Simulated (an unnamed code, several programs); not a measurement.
An ordered 4-atom cell of ZnSnP2 on the wurtzite lattice (P3m1), relaxed with PBE in the unnamed code (plane waves, PAW): space group P3m1 (No. 156), trigonal; a = 4.025 Å, c = 6.643 Å in the conventional setting, 23.30 Å³ an atom. Zn is surrounded by 4 P at 2.37–2.52 Å; Sn is surrounded by 4 P at 2.49–2.59 Å; P is surrounded by 1 Zn at 2.52 Å and 3 Sn at 2.59 Å; P is surrounded by 3 Zn at 2.37 Å and 1 Sn at 2.49 Å. The cell was then scaled with its shape and fractional coordinates held, which makes it stiffer than a relaxed compression. No spin polarisation. The prototype was imposed, so other structures may be more stable.

| V (Å³/atom) | E (meV/atom) |
| --- | --- |
| 21.904 | 19.63 |
| 22.603 | 4.78 |
| 23.302 | 0.00 |
| 24.701 | 14.73 |

Question: Pass a cubic E = c₀ + c₁u + c₂u² + c₃u³, with u = V − 23.127 Å³, through these points.

Answer: c₀ = 0.33, c₁ = -3.485, c₂ = 9.166, c₃ = -0.7247 (meV and Å³).

Question: Where is the minimum, and what bulk modulus follows?

Answer: dE/du = 0 at u = +0.195, so V₀ = 23.32 Å³. B = V₀ d²E/dV² = 23.32 × (2c₂ + 6c₃u) = 23.32 × 17.485 = 408 meV/Å³, and 1 meV/Å³ is 0.16022 GPa: 65 GPa. A third-order Birch-Murnaghan fit to all five points gives 23.33 Å³ and 65 GPa.

Question: Predict the energy and the pressure at the withheld volume, 24.002 Å³.

Answer: With u = +0.875: E ≈ 3.81 meV and P = −dE/dV ≈ -1.74 GPa. The run gives 3.76 meV and, from its stress, -1.73 GPa.

Timing: 5 of the runs behind this (PBE single point; inputs of 4 atoms) needed 2.9 to 3 s of wall time each (median 3 s), on 2 threads of Arm Neoverse V1. Launch command: `dft run input.yaml --threads 2 --pin off --max-ram 3686MiB --backend cpu --events-out ev --progress --plain --runs-dir out`. The hosts were shared, so the times are rough. The unnamed code was a development build.
